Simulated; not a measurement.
# The Zr2C(OH)2 MXene monolayer between two gates

Aim: charge, voltage and capacitance of the Zr2C(OH)2 MXene monolayer in a field-effect set-up.

Program: an electronic-structure code. Level of theory: plane-wave DFT, LDA, built-in PAW. Results are calculated unless marked as measured.

## 1. Set-up

The cell holds 7 atoms: 2 H, 2 O, 2 Zr and 1 C. Its edges and angles: a = 3.289 Å, b = 3.289 Å, c = 44.813 Å, α = 90.0°, β = 90.0°, γ = 120.0°. Vacuum lies along c.

## 2. Relaxing the slab

The starting cell is a guess, so the in-plane lattice and the atoms are relaxed first, with the slab cut off from its images along the normal.

input.yaml

```yaml
crystal:
  lattice:
    - [3.289, 0.0, 0.0]
    - [-1.6445, 2.848357553, 0.0]
    - [0.0, 0.0, 44.8129467943]
  atoms:
    - { symbol: H, position: [0.3333333333, 0.6666666667, 0.4228688662] }
    - { symbol: O, position: [0.3333333333, 0.6666666667, 0.4447375463] }
    - { symbol: Zr, position: [0.6666666667, 0.3333333333, 0.4710406955] }
    - { symbol: C, position: [0.0, 0.0, 0.5] }
    - { symbol: Zr, position: [0.3333333333, 0.6666666667, 0.5289593045] }
    - { symbol: O, position: [0.6666666667, 0.3333333333, 0.5552624537] }
    - { symbol: H, position: [0.6666666667, 0.3333333333, 0.5771311338] }
  periodic: [true, true, false]
kpoints:
  mp_grid: { grid: [12, 12, 1] }
hamiltonian:
  xc: lda
scf:
  occupations: { method: fermi_dirac, width: 0.05 }
  convergence: { dr2_threshold: 1.0e-09 }
relax:
  f_tol: 0.004
  max_steps: 90
  cell: {}
output:
  write_potential: true
  write_density: true
  volumetric_format: npy
```

The run is started by

```
$ dft run input.yaml --threads 4 --pin off --max-ram 12288MiB --backend cpu --events-out ev --progress --plain --runs-dir out
```

Numbers of over 12 decimals in the logs are rounded to 6 here.

The log of the run:

```text
Warning: relax.cell: scf.convergence.dr2_threshold = 1e-9 eV is looser than the 2.44714371352e-10 eV advised for a relaxation that steers and ends on the stress (1e-10 eV for each atom of the cell: 7, times the square of relax.cell.stress_2d_tol = 0.05 N/m over 16.9 Å (the atoms' height at the walk's start and 5 Å past either face), 2.956e-2 GPa, over a crystal's default 0.05). What an SCF threshold leaves in a stress goes as its square root, and in the free energy as the threshold itself, and one threshold admits the most on a small cell: [figures from the program's tests cut] Set scf.convergence.dr2_threshold to 2.44714371352e-10 eV or tighter. [rest of the remark cut]
Engine: dft, aarch64-unknown-linux-gnu
Pseudopotentials: kind: paw
Pseudopotential: H, paw, valence charge 1, recommended cutoff 420 eV (normal), H.paw
Pseudopotential: O, paw, valence charge 6, recommended cutoff 420 eV (normal), O.paw
Pseudopotential: Zr, paw, valence charge 12, recommended cutoff 420 eV (normal), Zr.paw
Pseudopotential: C, paw, valence charge 4, recommended cutoff 420 eV (normal), C.paw
Functional definition: SPW92
  exchange = slater_x
  correlation = pw_c
Crystal: 7 atoms, lattice volume = 419.819 Å³
Basis set: ecut = 420 eV, 8369 PW (Γ)
Bands: 28, of which v1, the nominal top of the filled ones, is band 21 counted from 1 (20 counted from 0)
Symmetry: 12 space group operations
Space group: P-3m1 (ITA 164), of the structure as read, at distance tolerance 7.5e-5 Å
k-points: 19 of 144
Non-local potential: H, projectors of the file, l = 0: 2, l = 1: 1
Non-local potential: O, projectors of the file, l = 0: 2, l = 1: 2, l = 2: 1
Non-local potential: Zr, projectors of the file, l = 0: 3, l = 1: 2, l = 2: 2, l = 3: 2
Non-local potential: C, projectors of the file, l = 0: 2, l = 1: 2, l = 2: 1
PAW form: soft (Blöchl's): semilocal exchange-correlation on the pseudo side does not see the compensation charge
PAW frozen core: O, regenerated for the run's functional, and the local potential with it (the file was generated under x = pbe(κ = 0.804, μ = 0.219515), c = pbe(β = 0.066725))
PAW frozen core: Zr, regenerated for the run's functional, and the local potential with it (the file was generated under x = pbe(κ = 0.804, μ = 0.219515), c = pbe(β = 0.066725))
PAW frozen core: C, regenerated for the run's functional, and the local potential with it (the file was generated under x = pbe(κ = 0.804, μ = 0.219515), c = pbe(β = 0.066725))
PAW one-centre angular grid: H, 110 points (default); XC on 64 Gauss nodes
PAW one-centre angular grid: O, 110 points (default); XC on 64 Gauss nodes
PAW one-centre angular grid: Zr, 590 points (default); XC on 64 Gauss nodes
PAW one-centre angular grid: C, 110 points (default); XC on 64 Gauss nodes
Initial density: superposition of atomic densities (neutral atoms: chi_scale 0, normalization atom), corrected by the library's trained network
Initial wavefunctions: pseudopotential atomic-orbital guess
Functional: x = slater, c = lda
SCF iter   1: F=—  HF=-9544.832762 eV  |F-HF|=—  |Δ(HF+E_count)|=         —  Δρ=4.67e-3  dr2=3.49e-1  ethr=1.77e-3  ⟨swp⟩=12.2  Hψ=3863  notcnv=0  defer=1
preconditioner: auto → LDOS  [metal: Δε(μ)=0.054 eV  Ē_g=8.344 eV  σ=0.050 eV  W_gap=0.26  n_scr=26 (ndim 8)  ℏωp=8.5 eV  f_vac=0.785  D(μ)=1.54/eV (n_scr^D=10)  β→1.0]
SCF iter   2: F=—  HF=-9544.801295 eV  |F-HF|=—  |Δ(HF+E_count)|=   3.15e-2  Δρ=3.14e-3  dr2=4.51e-2  ethr=8.32e-4  ⟨swp⟩=3.4  Hψ=1062  notcnv=0  defer=21
SCF iter   3: F=—  HF=-9544.798249 eV  |F-HF|=—  |Δ(HF+E_count)|=   3.05e-3  Δρ=2.06e-3  dr2=3.56e-2  ethr=1.07e-4  ⟨swp⟩=3.7  Hψ=1207  notcnv=0  defer=21
SCF iter   4: F=—  HF=-9544.793138 eV  |F-HF|=—  |Δ(HF+E_count)|=   5.11e-3  Δρ=5.30e-4  dr2=2.42e-3  ethr=8.46e-5  ⟨swp⟩=2.7  Hψ=894  notcnv=0  defer=22
SCF iter   5: F=—  HF=-9544.792915 eV  |F-HF|=—  |Δ(HF+E_count)|=   2.23e-4  Δρ=2.73e-4  dr2=7.80e-4  ethr=5.76e-6  ⟨swp⟩=2.9  Hψ=1101  notcnv=0  defer=20
SCF iter   6: F=—  HF=-9544.792907 eV  |F-HF|=—  |Δ(HF+E_count)|=   7.95e-6  Δρ=1.29e-4  dr2=2.20e-4  ethr=1.86e-6  ⟨swp⟩=2.7  Hψ=871  notcnv=0  defer=20
SCF iter   7: F=—  HF=-9544.792887 eV  |F-HF|=—  |Δ(HF+E_count)|=   1.97e-5  Δρ=4.17e-5  dr2=1.95e-5  ethr=5.23e-7  ⟨swp⟩=3.4  Hψ=1003  notcnv=0  defer=20
SCF iter   8: F=—  HF=-9544.792897 eV  |F-HF|=—  |Δ(HF+E_count)|=   9.87e-6  Δρ=1.27e-5  dr2=3.32e-6  ethr=4.64e-8  ⟨swp⟩=3.3  Hψ=1041  notcnv=0  defer=20
SCF iter   9: F=—  HF=-9544.792713 eV  |F-HF|=—  |Δ(HF+E_count)|=   1.84e-4  Δρ=2.73e-6  dr2=7.66e-8  ethr=7.90e-9  ⟨swp⟩=2.4  Hψ=681  notcnv=0  defer=20
SCF iter  10: F=—  HF=-9544.792713 eV  |F-HF|=—  |Δ(HF+E_count)|=   7.80e-8  Δρ=1.25e-6  dr2=9.53e-9  ethr=1.82e-10  ⟨swp⟩=3.5  Hψ=1189  notcnv=0  defer=20
SCF iter  11: F=-9544.792713 eV  HF=-9544.792713 eV  |F-HF|=1.26e-10  |Δ(HF+E_count)|=  7.59e-10  Δρ=2.72e-7  dr2=3.22e-10  ethr=2.38e-12  ⟨swp⟩=10.1  Hψ=4555  notcnv=0
SCF 1 converged in 11 iterations: F = -9544.792713 eV  dr2 = 3.22e-10
  greatest PAW one-centre occupation: 0.997 electrons in one spin orbital (limit 2), on the Zr atom at site 4 (counted from 0), in its partial waves of l = 0
relax step   1: F+E_penalty+E_count = -9544.79271276 eV  Δ(F+E_penalty+E_count) = +0.000e0 eV  max|allowed force component| = 2.512e0 eV/Å  Δτ_max = 0.0000 Å  P = -1.996 N/m  Ω = 419.819 Å³  fix = [c, alpha, beta]  reactions: c -0.000 N/m  (11 SCF iters, accepted)
Crystal: 7 atoms, lattice volume = 411.158 Å³
Basis set: ecut = 420 eV, 8189 PW (Γ)
Initial density: handed on by an earlier stage of this run
Initial wavefunctions: those handed on with the density
iter 1 solved again at ethr=2.60e-3 eV; its pass at ethr=3.10e-3 eV (dr2=1.09e0 eV) is discarded
SCF iter   1: F=—  HF=-9545.020949 eV  |F-HF|=—  |Δ(HF+E_count)|=         —  Δρ=1.01e-2  dr2=1.14e0  ethr=2.60e-3  ⟨swp⟩=1.9  Hψ=4030  notcnv=0
preconditioner: auto → LDOS  [metal: Δε(μ)=0.240 eV  Ē_g=8.667 eV  σ=0.050 eV  W_gap=0.50  n_scr=26 (ndim 8)  ℏωp=8.6 eV  f_vac=0.782  D(μ)=0.61/eV (n_scr^D=6)  β→1.0]
SCF iter   2: F=—  HF=-9547.352465 eV  |F-HF|=—  |Δ(HF+E_count)|=    2.33e0  Δρ=2.41e-2  dr2=4.83e1  ethr=2.60e-3  ⟨swp⟩=7.1  Hψ=2198  notcnv=0  defer=27  recentre
SCF iter   3: F=—  HF=-9544.869665 eV  |F-HF|=—  |Δ(HF+E_count)|=    2.48e0  Δρ=5.22e-3  dr2=5.12e-1  ethr=2.60e-3  ⟨swp⟩=5.7  Hψ=1538  notcnv=0  defer=19
SCF iter   4: F=—  HF=-9544.791831 eV  |F-HF|=—  |Δ(HF+E_count)|=   7.78e-2  Δρ=1.79e-3  dr2=9.42e-2  ethr=1.22e-3  ⟨swp⟩=3.7  Hψ=1008  notcnv=0  defer=24
[...]
SCF iter  13: F=—  HF=-9545.054571 eV  |F-HF|=—  |Δ(HF+E_count)|=  7.28e-12  Δρ=2.86e-7  dr2=2.65e-9  ethr=5.25e-11  ⟨swp⟩=2.8  Hψ=892  notcnv=0  defer=21
SCF iter  14: F=-9545.054571 eV  HF=-9545.054571 eV  |F-HF|=5.06e-10  |Δ(HF+E_count)|=  1.71e-10  Δρ=2.12e-7  dr2=4.73e-10  ethr=2.38e-12  ⟨swp⟩=11.2  Hψ=3814  notcnv=0
SCF 3 converged in 14 iterations: F = -9545.054571 eV  dr2 = 4.73e-10
relax step   3: F+E_penalty+E_count = -9545.05457091 eV  Δ(F+E_penalty+E_count) = -2.619e-1 eV  max|allowed force component| = 2.062e-1 eV/Å  Δτ_max = 0.0830 Å  P = -0.626 N/m  Ω = 410.696 Å³  energy of the carried Pulay correction = +6.449e-3 eV  fix = [c, alpha, beta]  reactions: c -0.000 N/m  (14 SCF iters, accepted)
[...]
relax step   4: F+E_penalty+E_count = -9545.05706025 eV  Δ(F+E_penalty+E_count) = -2.489e-3 eV  max|allowed force component| = 2.311e-2 eV/Å  Δτ_max = 0.0080 Å  P = -0.050 N/m  Ω = 409.939 Å³  energy of the carried Pulay correction = +6.991e-3 eV  fix = [c, alpha, beta]  reactions: c -0.000 N/m  (9 SCF iters, accepted)
[...]
relax step   5: F+E_penalty+E_count = -9545.05715339 eV  Δ(F+E_penalty+E_count) = -9.313e-5 eV  max|allowed force component| = 1.567e-3 eV/Å  Δτ_max = 0.0005 Å  P = -0.013 N/m  Ω = 409.834 Å³  energy of the carried Pulay correction = +7.066e-3 eV  fix = [c, alpha, beta]  reactions: c -0.000 N/m  (6 SCF iters, accepted)
[...]
relax step   6: F+E_penalty+E_count = -9545.05077378 eV  Δ(F+E_penalty+E_count) = +6.380e-3 eV  max|allowed force component| = 2.610e-3 eV/Å  Δτ_max = 0.0000 Å  P = -0.121 N/m  Ω = 409.834 Å³  fix = [c, alpha, beta]  reactions: c -0.000 N/m  stress off target by 1.21e-1 N/m on what of the cell is left free  SCF on the basis re-selected at this cell (its energy is not comparable with the rows above)  (5 SCF iters)
[...]
relax step   7: F+E_penalty+E_count = -9545.05112576 eV  Δ(F+E_penalty+E_count) = -3.520e-4 eV  max|allowed force component| = 8.683e-3 eV/Å  Δτ_max = 0.0017 Å  P = -0.023 N/m  Ω = 409.404 Å³  energy of the carried Pulay correction = +3.160e-4 eV  fix = [c, alpha, beta]  reactions: c -0.000 N/m  (7 SCF iters, accepted)
[...]
relax step   8: F+E_penalty+E_count = -9545.05115942 eV  Δ(F+E_penalty+E_count) = -3.367e-5 eV  max|allowed force component| = 7.763e-4 eV/Å  Δτ_max = 0.0004 Å  P = +0.001 N/m  Ω = 409.362 Å³  energy of the carried Pulay correction = +3.469e-4 eV  fix = [c, alpha, beta]  reactions: c +0.000 N/m  (6 SCF iters, accepted)
iter 1 solved again at ethr=1.58e-7 eV; its pass at ethr=3.10e-3 eV (dr2=6.64e-5 eV) is discarded
SCF iter   1: F=—  HF=-9545.050977 eV  |F-HF|=—  |Δ(HF+E_count)|=         —  Δρ=4.87e-6  dr2=1.65e-8  ethr=1.58e-7  ⟨swp⟩=6.3  Hψ=6268  notcnv=0
eigensolver tolerance schedule: the retry pair's looser diagonalisation over-reported the residual by 4028.93 of it (diagonalisation noise at 0.26 of the residual, at the tolerance the schedule requests for it); recorded, not acted on — ethr = c·dr2/N_el stays at c = 1.0e-1
SCF iter   2: F=—  HF=-9545.050789 eV  |F-HF|=—  |Δ(HF+E_count)|=   1.88e-4  Δρ=2.18e-6  dr2=1.34e-8  ethr=3.93e-11  ⟨swp⟩=5.5  Hψ=1987  notcnv=0
SCF iter   3: F=—  HF=-9545.050789 eV  |F-HF|=—  |Δ(HF+E_count)|=   2.90e-9  Δρ=4.42e-7  dr2=1.32e-9  ethr=3.20e-11  ⟨swp⟩=2.5  Hψ=827  notcnv=0
SCF iter   4: F=-9545.050789 eV  HF=-9545.050789 eV  |F-HF|=4.55e-11  |Δ(HF+E_count)|=  5.46e-12  Δρ=7.84e-8  dr2=1.23e-10  ethr=2.38e-12  ⟨swp⟩=18.9  Hψ=4698  notcnv=0
SCF 9 converged in 4 iterations: F = -9545.050789 eV  dr2 = 1.23e-10
relax step   9: F+E_penalty+E_count = -9545.05078924 eV  Δ(F+E_penalty+E_count) = +3.702e-4 eV  max|allowed force component| = 6.979e-4 eV/Å  Δτ_max = 0.0000 Å  P = -0.002 N/m  Ω = 409.362 Å³  fix = [c, alpha, beta]  reactions: c -0.000 N/m  stress off target by 2.43e-3 N/m on what of the cell is left free  SCF on the basis re-selected at this cell (its energy is not comparable with the rows above)  (4 SCF iters)
basis re-selected at this cell: Δ(F+E_penalty+E_count) = +3.702e-4 eV, ΔP = -0.004 N/m vs the last step (what re-selecting the basis moved, of the pressure what is left beyond the Pulay correction that the steps carried, after the strain that the cell walked since its last selection, with what the two solves' SCF thresholds leave and, on support functions, any second-order correction that the steps lacked; it is no m [...]
WARN: The output density's exchange-correlation potential varies sharply where the density is thin. Do not read a vacuum level from v_tot or v_xc, or from such a field of the output density. On a cell that repeats whose density bears no net charge and no dipole along the vacuum's axis use v_es (v_loc + v_h of the components); under efield.dipole_correction with no amplitude use v_es + v_field, which holds any externa [...]
SCF converged after 4 iterations
Free energy (F): -9545.050789 eV
Harris-Foulkes:  -9545.050789 eV  (|F-HF|=4.55e-11)
Internal energy: -9545.029303 eV  (E = F + TS)
E sigma→0 (E₀):  -9545.040046 eV
Entropy (-TS):   -0.021486 eV (-3.069 meV/atom)
Fermi energy:    -2.495235 eV
--- Per-component energies (eV) ---
  E_band       = -847.337427
  E_kinetic    = 1141.144497
  E_local      = -159889.640958  (includes V_loc(G=0)·N_el)
  E_nonlocal   = 296.602391
  E_hartree    = 79253.821661
  E_xc         = -534.387777
  E_vxc        = -654.096613  (∫ρ·V_xc dr)
  E_paw        = -6085.235306  (= ΣΔE_a)
  E_vpaw       = -248.997038  (= ΣTr[D̂ρ^β])
  E_aug_tail   = 0.002808  (compensation charges beyond the density's cutoff)
  E_ewald      = 76271.665903
  E_core_change = 0.997477  (= ΣΔE_core)
  E_smearing   = -0.021486  (= −TS)
  E_closure    = -0.000000  (closes the sum)
  Σ components = -9545.050789   (vs F -9545.050789, Δ=0.00e0)
--- Forces (eV/Å), atoms counted from 1 ---
  atom   1  H      0.00000000     0.00000000     0.00035540
  atom   2  O      0.00000000     0.00000000    -0.00069788
  atom   3  Zr     0.00000000     0.00000000     0.00017736
  atom   4  C     -0.00000000     0.00000000     0.00000000
  atom   5  Zr    -0.00000000    -0.00000000    -0.00017736
  atom   6  O     -0.00000000    -0.00000000     0.00069788
  atom   7  H     -0.00000000    -0.00000000    -0.00035540
  max |Σ_I F_I| component: 4.63e-18 eV/Å
--- 2D stress c σ (N/m, compression-positive) ---
       -0.002431      -0.000000       0.000000
        0.000000      -0.002431      -0.000000
        0.000000      -0.000000      -0.000000
  P = ½ c Tr σ = -0.0024 N/m
--- Band table (eV; the first three rows and the last of 19) ---
  k-point 0: bands = [... 17 lower, -7.0475, -5.1580, -5.1580, -2.7663, -2.6204, -2.3284, -2.1816, -2.1816, ... 3 higher]
  k-point 1: bands = [... 17 lower, -6.8753, -5.4582, -5.2196, -2.6568, -2.5447, -2.4997, -2.1082, -2.0107, ... 3 higher]
  k-point 2: bands = [... 17 lower, -6.5733, -6.0350, -5.3292, -3.1411, -2.3066, -2.2878, -1.6439, -1.5433, ... 3 higher]
  k-point 18: bands = [... 17 lower, -6.4685, -6.4685, -5.8393, -1.6533, -1.1533, -1.1533, 0.4833, 0.4833, ... 3 higher]
  the weakly bound empty levels are not read free of the cell's end (no_gap_told)
--- Relaxed structure (7 steps of the walk, 6 accepted, 2 SCFs on fresh bases) ---
  F+E_penalty+E_count = -9545.05078924 eV   max|allowed force component| = 6.979e-4 eV/Å   (the final SCF, on the basis selected at the relaxed cell)
  cell:  # Å, volume = 409.3619 Å³
    - [3.247780, 0.0, 0]
    - [-1.623890, 2.812660, 0]
    - [0, 0, 44.8129467943]
  atoms:
    - { symbol: H, position: [0.333333, 0.666667, 0.421070] }
    - { symbol: O, position: [0.333333, 0.666667, 0.442903] }
    - { symbol: Zr, position: [0.666667, 0.333333, 0.472279] }
    - { symbol: C, position: [0, 0, 0.500000] }
    - { symbol: Zr, position: [0.333333, 0.666667, 0.527721] }
    - { symbol: O, position: [0.666667, 0.333333, 0.557097] }
    - { symbol: H, position: [0.666667, 0.333333, 0.578930] }
```

Elapsed: 41 s, on 4 threads of Arm Neoverse V1, shared host; peak memory 0.82 GiB; 2.6 min of CPU time.

The steps of the relaxation:

```
step  energy less that of the first step (eV)  largest force component (eV/Å)  volume (Å³)
   1                                   0.0000                          2.5118       419.82
   2                                   0.0175                          2.8949       411.16
   3                                  -0.2619                          0.2062       410.70
   4                                  -0.2643                          0.0231       409.94
   5                                  -0.2644                          0.0016       409.83
  6*                                  -0.2581                          0.0026       409.83
   7                                  -0.2584                          0.0087       409.40
   8                                  -0.2584                          0.0008       409.36
  9*                                  -0.2581                          0.0007       409.36
```

Relaxation steps marked * repeat the geometry before them on a plane-wave basis chosen anew for their cell, so energy and pressure can jump there. Relaxation step 2 was tried and not accepted.

Forces are held to the 12 operations that the run works with; a distortion that breaks them can't arise in this run.

```
cell as run  before  after  change
      a (Å)   3.289  3.248  -1.3 %
      b (Å)   3.289  3.248  -1.3 %
```

The atoms that moved most (Å, along periodic axes as changes of fractional coordinates times the final cell, across vacuum about the mean position):

```
atom     dx     dy      dz  length
  O2  0.000  0.000  -0.082   0.082
  O6  0.000  0.000   0.082   0.082
  H1  0.000  0.000  -0.081   0.081
  H7  0.000  0.000   0.081   0.081
 Zr5  0.000  0.000  -0.056   0.056
 Zr3  0.000  0.000   0.056   0.056
```

This step gave:

```
energy at zero smearing : -9545.0400 eV
```

The lattice constant a goes from 3.289 to 3.248 Å.

(Part 1 of 4 ends here.)

[Logs are printed without paths, hosts, clocks, repeated set-up lines and the standing remarks that a program may print on its own settings, such as how far it seeks lower states.]

[Hosts, paths, dates, database ids (printed as entryN), source tags and the programs' standing remarks are cut or masked in the printed files.]

[Maps of the electrostatic potential energy from the program leave out the sawtooth potential of an applied field or a dipole correction, so their vacuum need not be flat; planar profiles and work functions include it.]
